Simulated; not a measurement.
Method: DFT PBE, scalar-relativistic, plane waves, PAW. All cells share a 420 eV cutoff and Γ-centred k meshes spaced about 0.3 Å⁻¹ or finer (0.25 for metals, 2π included). No spin polarisation in the final relaxations.

All energies are static (0 K, no zero-point motion). All come from trial cells, and lower structures may exist.

Question: Order these relaxed structures of Be3Te2Se by energy, lowest first, with the energy over the lowest of them.
A.

```
Be Te Se
1.0
    -1.94851    5.83936    2.74816
     1.94851   -5.83936    2.74816
     1.94851    5.83936   -2.74816
Be Te Se
3 2 1
Direct
  0.60628 0.76300 0.84328
  0.91972 0.76300 0.15672
  0.22495 0.72495 0.50000
  0.66451 0.99954 0.66497
  0.33457 0.99954 0.33503
  0.99997 0.99997 0.00000
```

B.

```
Be Te Se
1.0
     3.89946    0.00000    0.00000
    -1.94973    3.37703    0.00000
     0.00000    0.00000    9.53594
Be Te Se
3 2 1
Direct
  0.33333 0.66667 0.58304
  0.00000 0.00000 0.23562
  0.66667 0.33333 0.93048
  0.33333 0.66667 0.32701
  0.66667 0.33333 0.67311
  0.00000 0.00000 0.00075
```

Answer: A (0 meV/atom), B (13 meV/atom). Forms: A Te and Se ordered on zinc blende sites, Imm2; B Te and Se ordered on zinc blende sites, P3m1. Counting Se or Te atoms around Be (for each partner element, those within 1.25 times its shortest distance or 1.15 times the sum of covalent radii, where it is the nearest in units of that sum or under 1.3): A has Be 4; B has Be 4.

These runs have no spin–orbit coupling, which can matter for Te. With atoms moved at random, Imm2 came back. Without a clear test, and held by symmetry: P3m1.

Some structure types and database cells were kept out of the candidates from the start, so a known form may be missing.

Timing: 4 of the runs behind this (PBE cell relaxation; inputs of 6 atoms) took 8.2 to 71 s of wall time each, on one thread of Intel Xeon 6975P-C (Granite Rapids). Launch command: `dft run input.yaml --threads 1 --pin off --max-ram 2560MiB --backend cpu --events-out ev --progress --plain --runs-dir out`. The hosts were shared, so the times are rough. The program was a development build.
